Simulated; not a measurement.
# What a trial cell of TaO3 relaxes into

Computed with DFT r2SCAN, scalar-relativistic, plane waves, PAW.

TaO3 was placed on the BiF3 (D0_3) structure type (Fm-3m, No. 225), with Ta in place of Bi, O in place of F, at a guessed volume.

The final relaxation ran on this input, with the default PAW datasets:

```yaml
crystal:
  lattice:
    - [0.0, 2.5621100981, 2.5621100981]
    - [2.5621100981, 0.0, 2.5621100981]
    - [2.5621100981, 2.5621100981, 0.0]
  atoms:
    - { symbol: Ta, position: [0.0, 0.0, 0.0] }
    - { symbol: O, position: [0.5, 0.5, 0.5], spin: -0.43 }
    - { symbol: O, position: [0.25, 0.25, 0.25], spin: -0.43 }
    - { symbol: O, position: [0.75, 0.75, 0.75], spin: -0.43 }
basis:
  ecutwfc: 500
kpoints:
  mp_grid: { grid: [16, 16, 16] }
hamiltonian:
  xc: r2scan
scf:
  occupations: { method: gaussian, width: 0.1 }
output:
  forces: true
  stress: true
  eigenvalues: true
  populations: true
magnetization:
  spin_polarized: true
relax:
  adjacent_minimum: "off"
  f_tol: 0.01
  max_steps: 80
  cell: { stress_tol: 0.05 }
```

Launched as:

```bash
dft run input.yaml --threads 1 --pin off --max-ram 3072MiB --backend cpu --events-out ev --progress --plain --runs-dir out
```

Time: 100 s on 1 thread of Arm Neoverse V2, on a shared host, peak memory 0.57 GiB.

End of the output:

```
SCF converged after 7 iterations
Stability not checked: this state was not tested for a lower state beside it, because the mixer in use, unlike msr1, does not test its closes by its own steps (another_mixer; see scf.mixing.algorithm and scf.lower_state_search)
Magnetization: -1.0000 μB (15.0000 up, 16.0000 down)
Absolute magnetization: 1.3921 μB (∫|ρ↑−ρ↓|, with the PAW one-centre terms)
Spin contamination: 0.0455 ħ² per cell (⟨S²⟩ above its minimum at these occupations)
Per-site moments (μB) at R_I (Å): [(0.111283, 0.915520), (-0.793595, 0.915520), (-0.191405, 0.915520), (-0.191405, 0.915520)]
Free energy (F): -11647.749641 eV
Harris-Foulkes:  -11647.749641 eV  (|F-HF|=1.09e-11)
Internal energy: -11647.739333 eV  (E = F + TS)
E sigma→0 (E₀):  -11647.744487 eV
Entropy (-TS):   -0.010307 eV (-2.577 meV/atom)
Fermi energy:    15.523900 eV
--- Per-component energies (eV) ---
  E_band       = -63.827650
  E_kinetic    = 891.581997
  E_local      = -1069.945713  (includes V_loc(G=0)·N_el)
  E_nonlocal   = 155.622775
  E_hartree    = 346.699798
  E_xc         = -423.923617
  E_vxc        = -537.002306  (∫ρ·V_xc dr)
  E_paw        = -8900.291491  (= ΣΔE_a)
  E_vpaw       = -227.997903  (= ΣTr[D̂ρ^β])
  E_aug_tail   = 0.003049  (compensation charges beyond the density's cutoff)
  E_vtau       = 30.510838  (kinetic-family band-sum trace: ∫τ·v_τ [+ j·A + Jᵃ·Aᵃ] dr)
  E_ewald      = -2646.634028
  E_core_change = -0.852103  (= ΣΔE_core)
  E_smearing   = -0.010307  (= −TS)
  E_closure    =  0.000000  (closes the sum)
  Σ components = -11647.749641   (vs F -11647.749641, Δ=0.00e0)
--- Forces (eV/Å), atoms counted from 1 ---
  atom   1  Ta     0.00000000     0.00000000     0.00000000
  atom   2  O      0.00000000     0.00000000     0.00000000
  atom   3  O      0.00000000     0.00000000     0.00000000
  atom   4  O      0.00000000     0.00000000     0.00000000
  max |Σ_I F_I| component: 6.94e-18 eV/Å
--- Stress (GPa, compression-positive) ---
       -0.027380       0.000000       0.000000
        0.000000      -0.027380       0.000000
        0.000000       0.000000      -0.027380
  P = ⅓ Tr σ = -0.0274 GPa (-0.274 kbar)
  k-point 0 ↑: bands = ["-55.8992", "-21.4636", "-21.4636", "-21.4636", "-6.5903", "-2.3405", "-0.0453", "8.6116", "8.6116", "8.6116", "11.9055", "11.9055", "11.9055", "15.6260", "15.6260", "15.6260", "16.3887", "16.3887", "22.7677", "22.7677", "22.7677"]
  k-point 1 ↑: bands = ["-55.8989", "-21.4722", "-21.4646", "-21.4646", "-6.5348", "-2.3852", "-0.0899", "8.6332", "8.6332", "8.6599", "11.8309", "11.8309", "12.0937", "15.4037", "15.5967", "15.5967", "16.5568", "16.5568", "22.6905", "22.7295", "22.7295"]
  k-point 2 ↑: bands = ["-55.8982", "-21.4966", "-21.4672", "-21.4672", "-6.3723", "-2.5104", "-0.2197", "8.6874", "8.6874", "8.8324", "11.6622", "11.6622", "12.5724", "14.8584", "15.5111", "15.5111", "17.0019", "17.0019", "22.4202", "22.6218", "22.6218"]
  k-point 144 ↓: bands = ["-55.7896", "-21.4569", "-21.4569", "-21.3810", "-4.1137", "-4.0216", "-4.0216", "7.0914", "9.8455", "9.8455", "10.7586", "12.2172", "13.6495", "14.0213", "14.0213", "14.1055", "18.6182", "19.0013", "20.0724", "20.0724", "20.7580"]
--- Relaxed structure (2 steps of the walk, 2 accepted, 1 SCFs on fresh bases) ---
  F+E_penalty+E_count = -11647.74964060 eV   max|allowed force component| = 4.568e-17 eV/Å   (the final SCF, on the basis selected at the relaxed cell)
  cell:  # Å, volume = 33.6643 Å³
    - [0.000000, 2.562790, 2.562790]
    - [2.562790, 0.000000, 2.562790]
    - [2.562790, 2.562790, 0.000000]
  atoms:
    - { symbol: Ta, position: [0.000000, 0.000000, 0.000000] }
    - { symbol: O, position: [0.5, 0.5, 0.5] }
    - { symbol: O, position: [0.25, 0.25, 0.25] }
    - { symbol: O, position: [0.750000, 0.750000, 0.750000] }
--- Löwdin populations: 4 sites ---
  site symbol q [e]    m [muB]
     0     Ta     11.1547     0.2322
     1      O      6.4594    -0.8432
     2      O      6.6192    -0.2002
     3      O      6.6192    -0.2002
  spilling = 0.004755 (of n_electrons = 31.000000)
```

Absolute energies hang on the potentials; compare differences alone.

The result has space group Fm-3m (No. 225). Ta has 8 O at 2.22 Å and 6 O at 2.56 Å; O on Wyckoff site b (1 atom of the primitive cell) has 8 O at 2.22 Å and 6 Ta at 2.56 Å; O on Wyckoff site c (2 atoms of the primitive cell) has 4 O at 2.22 Å, 4 Ta at 2.22 Å and 6 O at 2.56 Å.

Against the elements it lies at -1.37 eV/atom. Energies over the elements count from the elements' standard structures at the same level (O₂ as a molecule), with no empirical corrections.

The k mesh leaves about 4 meV/atom of noise in metals. Spin–orbit coupling is left out. The magnetic state reached may not be the lowest.

A structure relaxed within its symmetry needn't be a true minimum.